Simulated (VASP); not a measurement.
# Find the fault: PF₃, dipole of a molecule

PF₃, molecule in box, 4 atoms in the cell. r2SCAN; PAW potentials F, P (PBE set).

The run ends normally, but its results are wrong: forces off by up to 1.216 eV/Å; dipole moment 1.356 in place of 0.948 D; HOMO under the vacuum level 8.763 in place of 8.198 eV.

The input:

INCAR:
```
PREC = Accurate ; ENCUT = 525
EDIFF = 1E-6 ; ISMEAR = 0
SIGMA = 0.01 ; LREAL = F
LASPH = T ; ALGO = Normal
NELM = 120 ; LWAVE = F
LCHARG = F ; METAGGA = R2SCAN
LMIXTAU = T ; ISYM = 0
IDIPOL = 4 ; DIPOL = 0.5 0.5 0.5
LDIPOL = T ; LVHAR = T
```

KPOINTS:
```
Automatic mesh
0
Gamma
  1 1 1
  0 0 0
```

POSCAR:
```
PF3
1.0
    3.9000000000      0.0000000000      0.0000000000
    0.0000000000      3.9000000000      0.0000000000
    0.0000000000      0.0000000000      3.9000000000
F P
3 1
Direct
    0.7436181862      0.2847710546      0.7060748436
    0.2563818138      0.2763059348      0.3435039274
    0.6641053091      0.7236940652      0.2939251564
    0.4526713921      0.5361338858      0.5823958435
```

Commands:
```
cat potpaw_PBE.64/F/POTCAR potpaw_PBE.64/P/POTCAR > POTCAR
mpirun -np 4 vasp_gam > vasp.out
```

## Answer

Cause: box far too small (2 Å between images). The molecule overlaps its periodic images.

Vacuum between images (Å): 2 becomes 10.

Changes that mend it:
```
(POSCAR)
-    3.9000000000      0.0000000000      0.0000000000
-    0.0000000000      3.9000000000      0.0000000000
-    0.0000000000      0.0000000000      3.9000000000
+   11.9000000000      0.0000000000      0.0000000000
+    0.0000000000     11.9000000000      0.0000000000
+    0.0000000000      0.0000000000     11.9000000000
-    0.7436181862      0.2847710546      0.7060748436
-    0.2563818138      0.2763059348      0.3435039274
-    0.6641053091      0.7236940652      0.2939251564
-    0.4526713921      0.5361338858      0.5823958435
+    0.5798412543      0.4294627826      0.5675371336
+    0.4201587457      0.4266884996      0.4487113712
+    0.5537824122      0.5733115004      0.4324628664
+    0.4844889436      0.5118421979      0.5270036798
```

The working inputs serve as the yardstick here. Their own meshes and cutoffs needn't be converged.

Cost: 3 timed runs behind this (inputs of 4 atoms) needed 3.5 s to 64 min of wall time each, on 4 MPI ranks of Intel Xeon 6975P-C (Granite Rapids). Among them: r2SCAN relaxation, 64 min. The hosts were shared with other jobs, which can slow a run.
